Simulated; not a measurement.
# ZrAs in the WC-type structure

The computed numbers are results of PBE, scalar-relativistic (no spin polarisation) in a plane-wave PAW code at 420 eV, 10×10×10 k-mesh, Gaussian smearing of 0.05 eV. The datasets are the program's generated set soft_2.

```cif
data_structure
_symmetry_space_group_name_H-M 'P-6m2'
_symmetry_Int_Tables_number 187
_cell_length_a 3.6848
_cell_length_b 3.6848
_cell_length_c 3.5357
_cell_angle_alpha 90.000
_cell_angle_beta 90.000
_cell_angle_gamma 120.000
_cell_volume 41.58
loop_
_atom_site_label
_atom_site_type_symbol
_atom_site_symmetry_multiplicity
_atom_site_Wyckoff_symbol
_atom_site_fract_x
_atom_site_fract_y
_atom_site_fract_z
_atom_site_occupancy
Zr1 Zr 1 a 0.00000 0.00000 0.00000 1
As1 As 1 f 0.66667 0.33333 0.50000 1
```

This is a trial structure; measured cells of the compound in the Crystallography Open Database are in space group P63/mmc.

The cell above was scaled in volume, and shape and atoms were relaxed at each volume within its symmetry. Energies are counted from the cell above.

The cell is relaxed to zero pressure at this level.

```csv
V (Å³/atom),ΔE (meV/atom),P (GPa)
19.64,23.6,6.9
19.96,?,?
20.37,3.0,2.3
20.79,0.0,0.0
21.20,2.8,-2.1
21.62,10.8,-4.0
22.24,31.4,-6.5
22.87,61.0,-8.7
```

Problem. Fill in the withheld row.

Solution. ΔE (meV/atom): 12.2, P (GPa): 4.8.

Problem. What do the points give for the equilibrium volume, the bulk modulus and its pressure derivative (third-order Birch–Murnaghan)?

Solution. V0 = 20.79 Å³/atom, B0 = 110 GPa, B0′ = 4.0.

B0·V0 = 109.9 GPa × 20.79 Å³ = 14.26 eV/atom sets the scale: near the minimum ΔE ≈ ½ B0 V0 x², with x = V/V0 − 1, and a pressure of 1.1 GPa squeezes the volume by about 1 %. At the ends of the curve: x = −5.5 % predicts 21.5 meV/atom and the run gives 23.6; x = +10.0 % predicts 71.5 meV/atom and the run gives 61.0. The lopsidedness is anharmonic: atoms resist being pushed together more than being pulled apart.

The cell is a metal with an odd number of electrons, and spin polarisation wasn't tried.

Wall times with 2 atoms in the input, where recorded: PBE fixed-volume relaxation (7 runs), 11 to 14 s each; PBE single point, 18 s. They ran on 2 threads of Arm Neoverse V2. Launch command: `dft run input.yaml --threads 2 --pin off --max-ram 2662MiB --backend cpu --events-out ev --progress --plain --runs-dir out`. The times give a sense of scale, and aren't a controlled comparison. The hosts were shared, and the program was a development build.
